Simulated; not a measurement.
Au: the change of pressure and energy less free atoms with volume scale

Periodic Kohn-Sham DFT of a crystal at fixed atoms, scaled to volume_scale times the given cell; pressure positive in compression, energy less spherical unpolarised free atoms, largest_vzz the field gradient of largest size among the nuclei. The results are calculated, by an electronic-structure code.

The cell before it is scaled or strained (space group P6_3/mmc, No. 194):
```
CELL_PARAMETERS angstrom
2.91120 0.00000 0.00000
-1.45560 2.52120 0.00000
0.00000 0.00000 4.90360
ATOMIC_POSITIONS crystal
Au 0.33333 0.66667 0.25000
Au 0.66667 0.33333 0.75000
```

Settings of every row: method all-electron LAPW; functional PBE; relativity scalar; k mesh 15x15x8; filling fermi-dirac; smearing width 0.05 eV; basis error target 0.5 meV/atom; nucleus gaussian.

Atom start moment: 0 on all atoms.

Limits: no spin-orbit coupling on heavy atoms; the cell comes from a prototype or a list of computed structures and needn't be the stable phase.

```
row  volume scale  V (Å³/atom)  pressure (GPa)  energy less free atoms (eV/atom)
  1          0.96       17.276            6.39                           -3.2095
  2          0.98       17.636               ?                                 ?
  3             1       17.996           -0.04                           -3.2231
  4          1.02       18.355           -2.65                             -3.22
  5          1.04       18.715          -4.919                           -3.2114
```

Question: what pressure and energy less free atoms should row 2 give?

Worked fit of pressure. Take u = (V_r/V)^(2/3) − 1 with V_r = 18.175 Å³ an atom, which is twice the finite (Eulerian) strain; such expansions in the strain, on which the Birch-Murnaghan equation of state is built, carry the rest volume and the bulk modulus. The shown rows have u = 0.0344, 0.00662, -0.00655, -0.01933. Least squares give pressure = −1.3871 + 198.297 × u + 807.52 × u² GPa; a straight line predicts inner rows, each left out in turn, worse (root mean square 0.36 against 0.0027 GPa). The rows lie off it by 0.000, -0.001, 0.001, -0.001. The pressure vanishes at u = 0.0068, or V = 17.99 Å³ an atom, and there the bulk modulus at fixed shape and fractions is B = −V dP/dV = (2/3)(1 + u) dP/du = 140 GPa. Letting shape and atoms relax would as a rule lower it, by much in layered, chain or molecular crystals. The withheld row has u = 0.02027, so the fit gives −1.3871 + 198.297 × (0.02027) + 807.52 × (0.02027)² = 2.964 GPa.

The calculation gave 2.956 GPa. The fit lies 0.008 GPa (0.071 % of the column's range) above it; its largest miss of a shown row is 0.001 GPa.

Worked fit of energy less free atoms. Take u = (V_r/V)^(2/3) − 1 with V_r = 18.175 Å³ an atom, which is twice the finite (Eulerian) strain; such expansions in the strain, on which the Birch-Murnaghan equation of state is built, carry the rest volume and the bulk modulus. The shown rows have u = 0.0344, 0.00662, -0.00655, -0.01933. Least squares give energy less free atoms = −3.22231 − 0.2282 × u + 17.451 × u² eV/atom; a straight line predicts inner rows, each left out in turn, worse (root mean square 0.0077 against 0.00013 eV/atom). The rows lie off it by 0.0000, 0.0000, 0.0001, 0.0000. Its lowest point lies at u = 0.0065, or V = 18 Å³ an atom, and the curvature there gives the bulk modulus at fixed shape and fractions, B = (4/9)(1 + u)² E″(u)/V = 140 GPa. Letting shape and atoms relax would as a rule lower it, by much in layered, chain or molecular crystals. The withheld row has u = 0.02027, so the fit gives −3.22231 − 0.2282 × (0.02027) + 17.451 × (0.02027)² = -3.2198 eV/atom.

The calculation gave -3.2199 eV/atom. The fit lies 0.0001 eV/atom (0.74 % of the column's range) above it, one unit of the last digit.

Timing: 5 timed runs behind this (inputs of 2 atoms) took 66 to 96 s of wall time each (median 83 s), on one thread of Intel Xeon Platinum 8259CL (Skylake/Cascade Lake). Launch command: `dft run input.yaml --threads 1 --pin off --max-ram 2048MiB --backend cpu --events-out ev --progress --plain --runs-dir out`. The hosts were shared with other jobs. The program was a development build.
